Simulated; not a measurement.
Method: DFT PBE, scalar-relativistic, plane waves, PAW. Cutoff 420 eV, Γ-centred meshes of about 0.25 Å⁻¹ or finer for metals and 0.3 Å⁻¹ for insulators (2π included), Gaussian smearing. No spin polarisation.

A search over trial structures of RbLaSn₃ gave this relaxed cell.

```yaml
crystal:
  lattice:
    - [4.70723, 0.00000, 0.00000]
    - [0.00000, 5.19887, 0.00000]
    - [0.00000, 0.00000, 7.28634]
  atoms:
    - { symbol: Rb, position: [0.00000, 0.50000, 0.50000] }
    - { symbol: La, position: [0.50000, 0.50000, 0.00000] }
    - { symbol: Sn, position: [0.50000, 0.00000, 0.71372] }
    - { symbol: Sn, position: [0.50000, 0.00000, 0.28628] }
    - { symbol: Sn, position: [0.00000, 0.00000, 0.00000] }
```

Q: Does it survive phonon and random-displacement tests?

A: As far as tested, yes. The phonons on a 2×1×1 q mesh of the computed 5-atom cell show no imaginary mode. (Phonon run: 8×6×4 k mesh, Gaussian smearing of 0.10 eV.) After random moves of the atoms it relaxes back. The optical modes at Γ run from 52 to 134 cm⁻¹. Around Rb lie 8 Sn at 3.84 Å, 4 La at 4.34 Å, 4 Sn at 4.48 Å and 2 Rb at 4.71 Å; La is surrounded by 8 Sn at 3.33–3.51 Å and 4 Rb at 4.34 Å; Sn on a site of symmetry mm2 has 3 Sn at 3.11–3.14 Å, 2 La at 3.33 Å and 4 Rb at 3.84 Å; Sn on a site of symmetry mmm has 4 Sn at 3.14 Å and 4 La at 3.51 Å. The phonon run warned that its eigensolver hadn't fully converged.

Phonons of metals hang on the k mesh and the smearing.

Wall-clock times, where recorded: PBE cell relaxation (5 atoms), 7.1 min on one thread; PBE phonon run, 12 min on 3 threads. They ran on Intel Xeon at 2.5 GHz (Skylake/Cascade Lake). Launch command of the longer: `dft run input.yaml --threads 3 --pin off --max-ram 7680MiB --backend cpu --events-out ev --progress --plain --runs-dir out`. This isn't a like-for-like benchmark. The hosts were shared, and the program was a development build.
